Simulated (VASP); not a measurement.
# Fe (P6_3/mmc) in VASP: single point with PBE

Aim: the single point of Fe with PBE.

Everything below comes from runs of VASP 6.6.1. Logs are shortened: lines on timing, memory, paths and dates and some standing lists are left out, and cuts for length are marked.

**1. Starting point**

The structure is hexagonal, space group P6_3/mmc (No. 194). Conventional cell: a = 2.492 Å, b = 2.492 Å, c = 4.626 Å, α = 90.00°, β = 90.00°, γ = 120.00°. Around Fe (site symmetry -6m2) lie 12 Fe at 2.49 to 2.72 Å.

The cell was built by a generator and needn't be a form met in nature.

**2. Single point, PBE**

The input, INCAR:

```
SYSTEM = Fe
ALGO = Fast
EDIFF = 1E-6
ENCUT = 520
GGA = PE
ISIF = 2
ISMEAR = -1
LASPH = .True.
LCHARG = .True.
LELF = .True.
LREAL = .False.
LVHAR = .True.
LWAVE = .False.
NBANDS = 15
NELM = 60
PREC = Accurate
SIGMA = 0.1
```

The input, KPOINTS:

```
k-points
0
Gamma
  15 15 7
  0 0 0
```

The input, POSCAR:

```
Fe
1.0
    1.2459030000      2.1579630000      0.0000000000
   -1.2459030000      2.1579630000      0.0000000000
    0.0000000000      0.0000000000      4.6255680000
Fe
2
Direct
    0.3333300000      0.3333400000      0.2500000000
    0.6666600000      0.6666700000      0.7500000000
```

Potentials or basis: VASP PAW PBE potentials, release 64 (Fe).

The run is started by

```
> cat potpaw_PBE.64/Fe/POTCAR > POTCAR
> mpirun -np 1 vasp_std > vasp.out
```

OUTCAR:

```text
SYSTEM = Fe
   EDIFF = 1E-6
   ENCUT = 520
   GGA = PE
   ISIF = 2
   ISMEAR = -1
   LASPH = .True.
   LREAL = .False.
   NELM = 60
   PREC = Accurate

 ion  position               nearest neighbor table
   1  0.333  0.333  0.250-   2 2.72   2 2.72   2 2.72   2 2.72   2 2.72   2 2.72
   2  0.667  0.667  0.750-   1 2.72   1 2.72   1 2.72   1 2.72   1 2.72   1 2.72

  LATTYP: Found a hexagonal cell.
 ALAT       =     2.4918022784
 C/A-ratio  =     1.8563142188

  Lattice vectors:

 A1 = (   1.2459030000,  -2.1579630000,   0.0000000000)
 A2 = (   1.2459030000,   2.1579630000,   0.0000000000)
 A3 = (   0.0000000000,   0.0000000000,   4.6255680000)

Analysis of symmetry for initial positions (statically):
=====================================================================
 Subroutine PRICEL returns:
 Original cell was already a primitive cell.

 Routine SETGRP: Setting up the symmetry group for a
 hexagonal supercell.

 Subroutine GETGRP returns: Found  8 space group operations
 (whereof  2 operations were pure point group operations)
 out of a pool of 24 trial point group operations.

The static configuration has the point symmetry C_2 .
 The point group associated with its full space group is D_2h.

Analysis of symmetry for dynamics (positions and initial velocities):
=====================================================================
 Subroutine PRICEL returns:
 Original cell was already a primitive cell.

 Routine SETGRP: Setting up the symmetry group for a
 hexagonal supercell.

 Subroutine GETGRP returns: Found  8 space group operations
 (whereof  2 operations were pure point group operations)
 out of a pool of 24 trial point group operations.

The dynamic configuration has the point symmetry C_2 .
 The point group associated with its full space group is D_2h.

 Subroutine INISYM returns: Found  8 space group operations
 (whereof  2 operations are pure point group operations),
 and found     1 'primitive' translations

----------------------------------------------------------------------------------------

                                     Primitive cell

  volume of cell :      24.8727

  direct lattice vectors                    reciprocal lattice vectors
     1.245903000  2.157963000  0.000000000     0.401315351  0.231699987  0.000000000
    -1.245903000  2.157963000  0.000000000    -0.401315351  0.231699987  0.000000000
     0.000000000  0.000000000  4.625568000     0.000000000  0.000000000  0.216189666

  length of vectors
     2.491802278  2.491802278  4.625568000     0.463399283  0.463399283  0.216189666

  position of ions in fractional coordinates (direct lattice)
     0.333330000  0.333340000  0.250000000
     0.666660000  0.666670000  0.750000000

  ion indices of the primitive-cell ions
   primitive index   ion index
                 1           1
                 2           2

----------------------------------------------------------------------------------------

 KPOINTS: k-points

Automatic generation of k-mesh.
 Grid dimensions read from file:
 generate k-points for:   15   15    7

 Generating k-lattice:

  Cartesian coordinates                     Fractional coordinates (reciprocal lattice)
     0.026754357  0.015446666  0.000000000     0.066666667 -0.000000000  0.000000000
    -0.026754357  0.015446666  0.000000000    -0.000000000  0.066666667  0.000000000
     0.000000000  0.000000000  0.030884238     0.000000000  0.000000000  0.142857143

  Length of vectors
     0.030893286  0.030893286  0.030884238

  Shift w.r.t. Gamma in fractional coordinates (k-lattice)
     0.000000000  0.000000000  0.000000000

 Subroutine IBZKPT returns following result:
 ===========================================

 Found    256 irreducible k-points:

 Following reciprocal coordinates:
            Coordinates               Weight
  0.000000  0.000000  0.000000      1.000000
  0.066667  0.000000  0.000000      4.000000
  0.066667  0.066667  0.000000      2.000000
  0.133333 -0.000000  0.000000      4.000000
  0.133333  0.133333  0.000000      2.000000
  0.200000 -0.000000  0.000000      4.000000
[... 16 lines left out ...]
 -0.066667  0.200000  0.000000      4.000000
  0.333333  0.066667  0.000000      4.000000
 [... further k-points ...]
   k-points           NKPTS =    256   k-points in BZ     NKDIM =    256   number of bands    NBANDS=     15
   number of dos      NEDOS =    301   number of ions     NIONS =      2
   total plane-waves  NPLWV =  14400
   dimension x,y,z NGX =    20 NGY =   20 NGZ =   36
   dimension x,y,z NGXF=    40 NGYF=   40 NGZF=   72
   ions per type =               2
   NGX,Y,Z   is equivalent  to a cutoff of  13.34, 13.34, 12.94 a.u.
   NGXF,Y,Z  is equivalent  to a cutoff of  26.69, 26.69, 25.88 a.u.
 SYSTEM =  Fe
   PREC   = accura    normal or accurate (medium, high low for compatibility)
   ISTART =      0    job   : 0-new  1-cont  2-samecut
   ICHARG =      2    charge: 1-file 2-atom 10-const
   ISPIN  =      1    spin polarized calculation?
   LNONCOLLINEAR =      F non collinear calculations
   LSORBIT =      F    spin-orbit coupling
   LASPH  =      T    aspherical Exc in radial PAW
   ENCUT  =  520.0 eV  38.22 Ry    6.18 a.u.   4.63  4.63  8.60*2*pi/ulx,y,z
   NELM   =     60;   NELMIN=  2; NELMDL= -5     # of ELM steps
   EDIFF  = 0.1E-05   stopping-criterion for ELM
   LREAL  =      F    real-space projection
   EDIFFG = 0.1E-04   stopping-criterion for IOM
   NSW    =      0    number of steps for IOM
   IBRION =     -1    ionic relax: 0-MD 1-quasi-New 2-CG
   NFREE  =      0    steps in history (QN), initial steepest desc. (CG)
   ISIF   =      2    stress and relaxation
   ISYM   =      2    0-nonsym 1-usesym 2-fastsym
   POTIM  = 0.5000    time-step for ionic-motion
   TEBEG  =    0.0;   TEEND  =   0.0 temperature during run
   PSTRESS=    0.0 pullay stress
   NELECT =      16.0000    total number of electrons
   NUPDOWN=      -1.0000    fix difference up-down
   EMIN   =  10.00;   EMAX   =-10.00  energy-range for DOS
   EFERMI =   0.00;   METHOD = LEGACY
   ISMEAR =    -1;   SIGMA  =   0.10  broadening in eV -4-tet -1-fermi 0-gaus
   EFERMI_NEDOS =   21; number of points for ismear=-14 and -15
   IALGO  =     68    algorithm
   IMIX   =      4    mixing-type and parameters
     AMIX     =   0.40;   BMIX     =  1.00
     AMIX_MAG =   1.60;   BMIX_MAG =  1.00
  volume/ion in A,a.u.               =      12.44        83.92
  Fermi-wavevector in a.u.,A,eV,Ry     =   1.413211  2.670582 27.173091  1.997166
  Thomas-Fermi vector in A             =   2.534880
   LORBIT       =      0    0 simple, 1 ext, 2 COOP (PROOUT), +10 PAW based schemes
   GGA     = PE    functional components
   LHFCALC =     F    Hartree Fock is set to
   AEXX    =    0.0000 exact exchange contribution
   IVDW    =     0    specifies the selected vdW correction
   LEPSILON=     F    determine dielectric tensor
   LRPA    =     F    only Hartree local field effects (RPA)
 non-spin polarized calculation
 RMM-DIIS sequential band-by-band and
  energy-cutoff  :      520.00
  volume of cell :       24.87
 maximum number of plane-waves:       684
   NGX =  9   NGY =  9   NGZ = 17

 number of electron      15.9999998 magnetization

 Free energy of the ion-electron system (eV)
  ---------------------------------------------------
  ext. energy  EPLUGINS =         0.00000000
  ---------------------------------------------------
  free energy    TOTEN  =       -15.45012716 eV

  energy without entropy =      -15.28579253  energy(sigma->0) =      -15.36795985

 E-fermi :   4.8829     XC(G=0): -12.6478

 val. band max:        4.8667724391   @ k =   0.1333   0.1333   0.2857
 cond. band min:       4.8880934956   @ k =   0.4000  -0.4667   0.4286
 fundamental gap:      0.0213210565
 Fermi energy:         4.8828628316

 k-point     1 :       0.0000    0.0000    0.0000
  band No.  band energies     occupation
      1      -2.9096      2.00000
      2       0.7065      2.00000
      3       2.9784      2.00000
      4       3.7043      1.99998
      5       3.7043      1.99998
      6       3.8812      1.99991
      7       3.8813      1.99991
      8       3.9758      1.99977
      9       4.8099      1.34929
     10       4.8100      1.34920
     11       5.4383      0.00771
     12       5.4383      0.00771
     13       9.8536      0.00000
     14      24.4721      0.00000
     15      27.2122      0.00000

 k-point     2 :       0.0667    0.0000    0.0000
  band No.  band energies     occupation
      1      -2.7508      2.00000
      2       0.8320      2.00000
      3       3.0177      2.00000
      4       3.6399      1.99999
      5       3.6504      1.99999
      6       3.7870      1.99997
      7       3.8258      1.99995
      8       3.9599      1.99980
      9       4.7317      1.63855
     10       4.7670      1.52231
     11       5.4466      0.00710
     12       5.9155      0.00007
     13       9.8714      0.00000
     14      24.6883      0.00000
     15      26.2988      0.00000

 k-point     3 :       0.0667    0.0667    0.0000
  band No.  band energies     occupation
      1      -2.7508      2.00000
      2       0.8320      2.00000
      3       3.0177      2.00000
      4       3.6399      1.99999
      5       3.6504      1.99999
      6       3.7870      1.99997
      7       3.8258      1.99995
      8       3.9599      1.99980
      9       4.7317      1.63859
     10       4.7670      1.52226
     11       5.4465      0.00710
     12       5.9155      0.00007
     13       9.8714      0.00000
     14      24.6883      0.00000
     15      26.2988      0.00000
[... 343 lines left out ...]
 k-point    23 :      -0.0667    0.2000    0.0000
  band No.  band energies     occupation
      1      -0.9961      2.00000
      2       1.8644      2.00000
      3       2.3704      2.00000
      4       2.9713      2.00000
      5       3.2664      2.00000
      6       3.9428      1.99983
      7       4.0339      1.99959
      8       4.4556      1.97250
      9       4.7008      1.72126
     10       4.8618      1.10490
     11       5.4303      0.00835
     12       8.7723      0.00000
     13      10.2291      0.00000
     14      19.3102      0.00000
     15      22.7756      0.00000

 k-point    24 :       0.3333    0.0667    0.0000
  band No.  band energies     occupation
      1      -0.0369      2.00000
      2       1.9164      2.00000
      3       2.0718      2.00000
      4       2.9997      2.00000
      5       3.3045      2.00000
      6       3.7596      1.99997
      7       4.2725      1.99554
      8       4.4229      1.98008
      9       5.1549      0.12359
     10       5.3613      0.01657
     11       5.4133      0.00989
     12      10.0969      0.00000
     13      10.5832      0.00000
     14      16.6127      0.00000
     15      21.5957      0.00000

 [... further k-points ...]

------------------------ aborting loop because EDIFF is reached ----------------------------------------

  FORCE on cell =-STRESS in cart. coord.  units (eV):
  Direction    XX          YY          ZZ          XY          YZ          ZX
  --------------------------------------------------------------------------------------
  -------------------------------------------------------------------------------------
  Total       -3.1587332     -3.1586226     -8.0497708      0.0000000      0.0000000      0.0000000
  in kB     -203.4699283   -203.4628091   -518.5263201      0.0000000      0.0000000      0.0000000
  external PRESSURE =    -308.4863525 kB  Pullay stress =       0.0000000 kB

 VOLUME and BASIS-vectors are now :
 -----------------------------------------------------------------------------
  energy-cutoff  :      520.00
  volume of cell :       24.87
      direct lattice vectors                 reciprocal lattice vectors
     1.245903000  2.157963000  0.000000000     0.401315351  0.231699987  0.000000000
    -1.245903000  2.157963000  0.000000000    -0.401315351  0.231699987  0.000000000
     0.000000000  0.000000000  4.625568000     0.000000000  0.000000000  0.216189666

 POSITION                                       TOTAL-FORCE (eV/Angst)
 -----------------------------------------------------------------------------------
     -0.00001      1.43865      1.15639         0.000000     -0.000028      0.000000
     -0.00001      2.87728      3.46918         0.000000      0.000028     -0.000000
 -----------------------------------------------------------------------------------
    total drift:                               -0.000000      0.000000     -0.000000

  FREE ENERGIE OF THE ION-ELECTRON SYSTEM (eV)
  ---------------------------------------------------
  free  energy   TOTEN  =       -15.4501271603 eV

  energy  without entropy=      -15.2857925308  energy(sigma->0) =      -15.36795985
```

Run time: 87 s. Hardware: 1 thread of AMD EPYC 7R13 (Zen 3), shared host; peak memory 0.17 GiB.

Results:

| Property | Result |
| --- | --- |
| Free energy | -15.4501 eV |
| Pressure | -30.8 GPa |
| Band gap on the k mesh | none (metal or under the smearing width) |

Caveat: the pressure on the cell as given is tens of GPa; the run has no spin polarisation. Spin polarisation is off, so any magnetic state and its effect on volume and gap are missing.
